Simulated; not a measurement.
**Settings compared: NaYbS2**

The input file (plane waves):

```yaml
crystal:
  lattice:
    - [3.923229, 0.0, 0.0]
    - [-1.961615, 3.397617, 0.0]
    - [-1.961615, 1.132536, 6.601463]
  atoms:
    - { symbol: Yb, position: [0.0, 0.0, 0.0] }
    - { symbol: S, position: [0.25731, 0.74269, 0.77193] }
    - { symbol: S, position: [0.74269, 0.25731, 0.22807] }
    - { symbol: Na, position: [0.5, 0.5, 0.5] }
  symmetry: { tolerance: 0.0003 }
kpoints:
  mp_grid: { grid: [5, 5, 5], shift: [0, 0, 0] }
magnetization:
  spin_polarized: false
scf:
  occupations: { method: methfessel_paxton, width: 0.0112 }
hamiltonian:
  pseudopotentials: { kind: paw }
  xc: r2scan
basis:
  ecutwfc: 500
output:
  forces: true
  stress: true
  eigenvalues: true
```

The command:

```bash
dft run input.yaml --threads 1 --pin off --max-ram 2560MiB --backend cpu --events-out ev --progress --plain --runs-dir out
```

Origin of the cell: a known structure type with other elements, at an estimated volume, so it need not be a known compound.

Output of this run (shortened):

```
SCF iter   1: F=—  HF=-17114.051154 eV  Δρ=6.46e-2  dr2=4.66e0  dr2_τ=5.01e-2
SCF iter   2: F=—  HF=-17115.119993 eV  S|Δr|=    0.00e0  Δρ=8.99e-2  dr2=6.13e0  dr2_τ=6.83e-2  defer=5  recentre
SCF iter   3: F=—  HF=-17113.840839 eV  S|Δr|=    0.00e0  Δρ=4.96e-2  dr2=2.92e0  dr2_τ=2.77e-2  defer=24
SCF iter   4: F=—  HF=-17113.509450 eV  S|Δr|=    0.00e0  Δρ=1.64e-2  dr2=2.82e-1  dr2_τ=6.43e-3  defer=5
SCF iter   5: F=—  HF=-17113.476407 eV  S|Δr|=    0.00e0  Δρ=1.01e-2  dr2=1.36e-1  dr2_τ=1.43e-3  defer=11
[… 2 lines left out …]
SCF iter   8: F=—  HF=-17113.463697 eV  S|Δr|=    0.00e0  Δρ=8.72e-4  dr2=6.73e-4  dr2_τ=8.91e-6  defer=8
SCF iter   9: F=—  HF=-17113.463676 eV  S|Δr|=    0.00e0  Δρ=4.93e-4  dr2=2.53e-4  dr2_τ=1.84e-6  defer=8
SCF iter  10: F=—  HF=-17113.463660 eV  S|Δr|=    0.00e0  Δρ=1.15e-4  dr2=9.73e-6  dr2_τ=1.42e-7  defer=8
SCF iter  11: F=—  HF=-17113.463662 eV  S|Δr|=    0.00e0  Δρ=1.20e-4  dr2=1.34e-5  dr2_τ=7.60e-8  defer=8
SCF iter  12: F=-17113.463661 eV  HF=-17113.463661 eV  S|Δr|=    0.00e0  Δρ=5.04e-6  dr2=3.47e-8  dr2_τ=2.65e-9
SCF 1 converged in 12 iterations: F = -17113.463661 eV  dr2 = 3.47e-8
SCF converged after 12 iterations
Stability not checked: this state was not tested for a lower state beside it, because cold or Methfessel-Paxton smearing, or corrected tetrahedra, fill the levels in a way that the test cannot read (fill_not_monotonic; […]
Free energy (F): -17113.463661 eV
Harris-Foulkes:  -17113.463661 eV  (|F-HF|=3.67e-8)
Internal energy: -17113.463553 eV  (E = F + TS)
E sigma→0 (E₀):  -17113.463634 eV
Entropy (-TS):   -0.000108 eV (-0.027 meV/atom)
Fermi energy:    6.638052 eV
--- Per-component energies (eV) ---
  E_band       = -269.482132
  E_kinetic    = 700.621483
  E_local      = -8577.401285  (includes V_loc(G=0)·N_el)
  E_nonlocal   = 691.180532
  E_hartree    = 3644.495635
  E_xc         = -387.954795
  E_vxc        = -482.858467  (∫ρ·V_xc dr)
  E_paw        = -8834.950165  (= ΣΔE_a)
  E_vpaw       = 81.721344  (= ΣTr[D̂ρ^β])
  E_aug_tail   = 0.000005  (compensation charges beyond the density's cutoff)
  E_vtau       = 28.269562  (kinetic-family band-sum trace: ∫τ·v_τ [+ j·A + Jᵃ·Aᵃ] dr)
  E_ewald      = -4350.058370
  E_core_change = 0.603406  (= ΣΔE_core)
  E_smearing   = -0.000108  (= −TS)
  Σ components = -17113.463661   (vs F -17113.463661, Δ=0.00e0)
--- Forces (eV/Å), atoms counted from 1 ---
  atom   1  Yb     0.000000     0.000000     0.000000
  atom   2  S     -0.000000    -0.000000     0.075057
  atom   3  S      0.000000     0.000000    -0.075057
  atom   4  Na     0.000000     0.000000     0.000000
  max |Σ_I F_I| component: 1.39e-17 eV/Å
--- Stress (GPa, compression-positive) ---
       -0.241103      -0.000000      -0.000000
       -0.000000      -0.241103      -0.000000
       -0.000000      -0.000000      -0.154193
  P = ⅓ Tr σ = -0.2121 GPa (-2.121 kbar)
```

The same input was run again with these changes:

1. `kpoints.mp_grid.grid` [5, 5, 5] → [6, 6, 6]
2. `scf.mixing.algorithm` default → msr1; `scf.mixing.beta` default → 0.05; `scf.mixing.ndim` default → 4; `basis.ecutwfc` 500 → "400 eV"
3. `scf.n_extra_bands` default → 2
4. `magnetization` { spin_polarized: false } → { spin_polarized: true, spin_orbit: true }; `hamiltonian.pseudopotentials` { kind: paw } → { kind: nc }; `scf.max_iter` default → 75; typed moments: none

| run | end | SCF iterations | P (GPa) | max force component (eV/Å) | moment (μB) | ΔE(σ→0) (meV/atom) |
| --- | --- | --- | --- | --- | --- | --- |
| base | converged | 12 | -0.21 | 0.075 | – | 0 |
| 1 | converged | 13 | -0.22 | 0.117 | – | 3.16 |
| 2 | converged | 17 | -0.22 | 0.076 | – | 1.13 |
| 3 | converged | 13 | -0.21 | 0.075 | – | 0.00 |
| 4 | input refused | 0 | – | – | – | – |

Energies are compared only where functional, datasets, charge and starting cell are the same.

Caveats of the base run: f shells without a U or exact exchange are poorly placed; no spin polarisation, so a magnetic state may lie lower; no spin-orbit coupling, though heavy elements are present; the k mesh is coarse if the cell is a metal.

Run 2: the cutoff lies below the datasets' advice.

The base run took 8.1 s on 1 thread of Intel(R) Xeon(R) 6975P-C (Granite Rapids), on a shared host, peak memory 0.6 GiB, from the program's own first density.
